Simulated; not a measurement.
Level of theory: DFT PBE, scalar-relativistic, plane waves, PAW, and for the lanthanide a 4f-in-core norm-conserving potential. All cells share a 660 eV cutoff and Γ-centred k meshes spaced at most about 0.3 Å⁻¹ (about 0.25 or finer for metals, 2π included). No spin polarisation.

Each guess is relaxed in cell and atoms at zero pressure, on a coarse mesh first where it starts far from rest and then on a converged one. The steps can't lower the symmetry of the start, but it can rise. Energies are static (0 K, no zero-point motion).

This guess for NdAs isn't its lowest structure:

```yaml
crystal:
  lattice:
    - [3.63461, 0.00000, 0.00000]
    - [0.00000, 3.63461, 0.00000]
    - [0.00000, 0.00000, 3.63461]
  atoms:
    - { symbol: Nd, position: [0.00000, 0.00000, 0.00000] }
    - { symbol: As, position: [0.50000, 0.50000, 0.50000] }
```

**Question.** What does it relax into?

**Answer.** Pm-3m at 24.0 Å³/atom → Pm-3m (caesium chloride type) at 24.9 Å³/atom. Conventional cell: a = 3.679 Å. Nd is surrounded by 8 As at 3.19 Å and 6 Nd at 3.68 Å; around As lie 8 Nd at 3.19 Å and 6 As at 3.68 Å.

```cif
data_structure
_symmetry_space_group_name_H-M 'Pm-3m'
_symmetry_Int_Tables_number 221
_cell_length_a 3.6786
_cell_length_b 3.6786
_cell_length_c 3.6786
_cell_angle_alpha 90.000
_cell_angle_beta 90.000
_cell_angle_gamma 90.000
_cell_volume 49.78
loop_
_atom_site_label
_atom_site_type_symbol
_atom_site_symmetry_multiplicity
_atom_site_Wyckoff_symbol
_atom_site_fract_x
_atom_site_fract_y
_atom_site_fract_z
_atom_site_occupancy
Nd1 Nd 1 b 0.50000 0.50000 0.50000 1
As1 As 1 a 0.00000 0.00000 0.00000 1
```

**Question.** How far does this end lie above the lowest form of NdAs relaxed in the same way, and what is that form?

**Answer.** It lies 0.45 eV/atom above the lowest of the 7 forms computed, a structure that the Crystallography Open Database (COD) lists, of the rock salt type. Space group Fm-3m (No. 225), cubic, a = 6.028 Å. Nd has 6 As at 3.01 Å; As has 6 Nd at 3.01 Å. That form has 27.4 Å³/atom and no gap on its mesh, nor has the guess's end. Counting As atoms around Nd (those within 1.25 times the shortest such distance or 1.15 times the sum of covalent radii, 1.27 where that leaves under three), the guess's end has Nd 8 and the lowest form has Nd 6.

Some types were kept out of the candidates beforehand, so the set may lack a known form.

The lanthanide is trivalent by construction, without f bands, f moments or other valences.
